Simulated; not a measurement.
Here are 3 structures of MgCAs2, each relaxed with r2SCAN. No spin polarisation and no zero-point or thermal terms; whether a cell exists isn't addressed.

- P3m1 ordering on wurtzite (4 atoms): it is trigonal, P3m1 (No. 156); a = 3.076 Å, c = 8.729 Å in the conventional setting, 17.88 Å³ an atom. Around Mg lie 1 As at 2.88 Å and 6 Mg at 3.08 Å; around C lie 4 As at 1.99–2.00 Å; around As lie 3 C at 2.00 Å and 1 Mg at 2.88 Å; around As lie 1 C at 1.99 Å.
- P-4m2 ordering on zincblende (4 atoms): it is tetragonal, P-4m2 (No. 115); conventional cell a = 3.051 Å, c = 7.832 Å, 18.23 Å³ an atom. Mg is surrounded by 8 Mg at 3.05–4.32 Å and 4 As at 3.05 Å; As is surrounded by 2 C at 1.99 Å and 2 Mg at 3.05 Å; C is surrounded by 4 As at 1.99 Å.
- I-42d ordering on zincblende (8 atoms): it is tetragonal, I-42d (No. 122); a = 5.797 Å, c = 8.333 Å in the conventional setting, 17.50 Å³ an atom. Mg is surrounded by 4 As at 2.64 Å; As is surrounded by 2 C at 2.03 Å and 2 Mg at 2.64 Å; C is surrounded by 4 As at 2.03 Å.

**Question.** Order them by r2SCAN energy an atom, lowest first.
A. P3m1 ordering on wurtzite (4 atoms)
B. I-42d ordering on zincblende (8 atoms)
C. P-4m2 ordering on zincblende (4 atoms)

**Answer.** B (0 meV/atom), A (195 meV/atom), C (202 meV/atom).

**Question.** Does the order change among the functionals that relaxed these cells?

**Answer.** Not for the lowest cell. PBE agrees on the lowest cell. PBE: P3m1 ordering on wurtzite (4 atoms) 120, P-4m2 ordering on zincblende (4 atoms) 197, I-42d ordering on zincblende (8 atoms) 0 meV an atom.

**Question.** What gaps does r2SCAN give on these cells?

**Answer.** P3m1 ordering on wurtzite (4 atoms): none (overlap 3.29); P-4m2 ordering on zincblende (4 atoms): none (overlap 2.69); I-42d ordering on zincblende (8 atoms): 0.15 d (Γ) (eV; d direct, i indirect).

**Question.** What gaps does PBE give on these cells?

**Answer.** P3m1 ordering on wurtzite (4 atoms): none (overlap 2.97); P-4m2 ordering on zincblende (4 atoms): none (overlap 2.39); I-42d ordering on zincblende (8 atoms): 0.04 i (Γ → Γ–X (0.10)) (eV; d direct, i indirect).

The runs are scalar-relativistic, without spin-orbit coupling.

Overlapping bands make a metal at that level, for which these meshes are coarse; small forces, stresses and energy differences are uncertain.

Where an edge lies off the special points, it is a point of the mesh or the k point where a search put PBE's edge or least direct gap, reused for the other functionals, whose own edges may lie a little apart.

Wall time of the runs with 4 to 8 atoms in the input: PBE band structure (3 runs), 6.1 to 22 s each; r2SCAN single point (3 runs), 8.8 to 31 s each; r2SCAN relaxation (3 runs), 66 s to 3.7 min each; PBE relaxation (3 runs), 36 s to 6.9 min each. They ran on 2 threads of AMD EPYC 7R13 (Zen 3), where recorded. Launch command of the longest: `dft run input.yaml --threads 2 --pin off --max-ram 2211MiB --backend cpu --events-out ev --progress --plain --runs-dir out`. The times give a sense of scale, and aren't a controlled comparison. Some hosts were shared, so the times are rough. The program was a development build.
